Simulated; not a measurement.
# SrSi (CsCl type): equation of state

The task here is to estimate one member of a computed series from the others.

Method: DFT PBE, scalar-relativistic, plane waves, PAW.

2 further runs of the same task are left out: 2 that didn't finish. Runs told in other sessions of the task aren't counted.

## Starting point

It takes space group Pm-3m (No. 221, cubic). Conventional cell: a = 3.809 Å, b = 3.809 Å, c = 3.809 Å, α = 90.00°, β = 90.00°, γ = 90.00°. Sr (site symmetry m-3m) is surrounded by 8 Si at 3.30 Å. Si (site symmetry m-3m) is surrounded by 8 Sr at 3.30 Å.

As a file:

```
Sr Si
1.0
     3.80902    0.00000    0.00000
     0.00000    3.80902    0.00000
     0.00000    0.00000    3.80902
Sr Si
1 1
Direct
  0.00000 0.00000 0.00000
  0.50000 0.50000 0.50000
```

An earlier run at PBE left this cell at 27.632 Å³/atom and -0.02 GPa (10×10×10 mesh).

Volume factors to run: 0.980, 1.020, 0.960, 1.040, 1.070, 1.100, 0.945.

The first run:

input.yaml reads:

```yaml
crystal:
  lattice:
    - [3.7834593069, 0.0, 0.0]
    - [0.0, 3.7834593069, 0.0]
    - [0.0, 0.0, 3.7834593069]
  atoms:
    - { symbol: Sr, position: [0.0, 0.0, 0.0] }
    - { symbol: Si, position: [0.5, 0.5, 0.5] }
basis:
  ecutwfc: 420
  ecutrho_ratio: 4
kpoints:
  mp_grid: { grid: [10, 10, 10] }
hamiltonian:
  xc: pbe
scf:
  occupations: { method: gaussian, width: 0.05 }
output:
  forces: true
  stress: true
  eigenvalues: true
```

Command:

```bash
$ dft run input.yaml --threads 2 --pin off --max-ram 2662MiB --backend cpu --events-out ev --progress --plain --runs-dir out
```

Among the steps run: At 0.980 of the relaxed volume; At 1.020 of the relaxed volume; Scaling the volume by 0.960; Volume × 1.040; Scaling the volume by 1.070; Volume × 1.100; At 0.945 of the relaxed volume.

One of the session's tables, all rows but one given; the rest of the session is left out.

It belongs to the step «Energy and pressure against volume». 

| volume (Å³/atom) | energy (meV/atom) | pressure (GPa) |
| --- | --- | --- |
| 26.112 | 9.54 | 2.17 |
| 26.527 | 4.94 | 1.51 |
| 27.079 | 1.22 | 0.71 |
| 27.632 | 0.00 | -0.02 |
| 28.185 | ? | ? |
| 28.737 | 4.54 | -1.35 |
| 29.566 | 13.67 | -2.23 |
| 30.395 | 27.15 | -3.00 |

**Question.** Estimate the row for volume (Å³/atom) = 28.185.

Worked estimate for «energy (meV/atom)». A straight line through the neighbours (27.632, 0.00) and (28.737, 4.54) gives 0.00 + (4.54 − 0.00) × (28.185 − 27.632) / (28.737 − 27.632) = 2.27; a parabola fitted to 4 rows on both sides gives 1.16.

**Answer.** energy (meV/atom): 1.13; pressure (GPa): -0.71. In «energy (meV/atom)» the line misses by +1.14 and the parabola by +0.03.

Time and hardware: 8 of the runs behind this (PBE single point; inputs of 2 atoms) took 1.1 to 7.6 s of wall time each (median 1.3 s), on 2 threads of Arm Neoverse V2. The hosts were shared, and the program was a development build.
